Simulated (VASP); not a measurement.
Set up this calculation in VASP 6.6.1, as the native input.

```
Task                   : relaxation of cell and atoms
Functional             : PBE
Potentials or basis    : VASP PAW PBE potentials, release 64 (Ba_sv, Cu)
Cutoff                 : 600 eV
k mesh                 : 8 × 8 × 8
Occupations            : methfessel-paxton, width 0.1 eV
Spin                   : no spin polarisation
Further INCAR settings : ALGO = Normal; EDIFF = 1e-06; IBRION = 2; EDIFFG = -0.02; NSW = 60; ISIF = 3
```

The structure of BaCu lies in POSCAR:

```
BaCu
1.0
    0.0000000000      2.9875659200      2.9875659200
    2.9875659200      0.0000000000      2.9875659200
    2.9875659200      2.9875659200      0.0000000000
Ba Cu
1 1
Direct
    0.0000000000      0.0000000000      0.0000000000
    0.5000000000      0.5000000000      0.5000000000
```

The cell was built by a generator and needn't be a form met in nature.

One way to write it, as run:

INCAR

```
SYSTEM = BaCu
  PREC = Accurate
  ENCUT = 600
  EDIFF = 1E-6
  ISMEAR = 1
  SIGMA = 0.1
  LREAL = .False.
  LASPH = .True.
  NELM = 100
  ALGO = Normal
  ISIF = 3
  LWAVE = .False.
  LCHARG = .False.
  GGA = PE
  IBRION = 2
  NSW = 60
  EDIFFG = -0.02
```

KPOINTS

```
regular mesh
0
Gamma
  8 8 8
  0 0 0
```

Potentials or basis: VASP PAW PBE potentials, release 64 (Ba_sv, Cu).

Command:

```sh
$ cat potpaw_PBE.64/Ba_sv/POTCAR potpaw_PBE.64/Cu/POTCAR > POTCAR
$ mpirun -np 1 vasp_std > vasp.out
```

It gave:

The relaxed volume is 36.64 Å³/atom, the relaxed cell is a = 4.697 Å, b = 4.697 Å, c = 4.697 Å, α = 60.00°, β = 60.00°, γ = 60.00° and the space group after relaxing (to 0.05 Å) is Fm-3m (No. 225). The energy gained by relaxing is 289.3 meV/atom. The ionic steps are 4. The pressure after relaxing is -0.1 GPa and the band gap on the k mesh is none (metal or under the smearing width).

Caveat: the volume moved by over 15 % at a fixed basis, so the end points are rough.

Run time: 77 s on 1 thread of Intel(R) Xeon(R) Platinum 8488C (Sapphire Rapids) (shared host), peak memory 0.23 GiB.
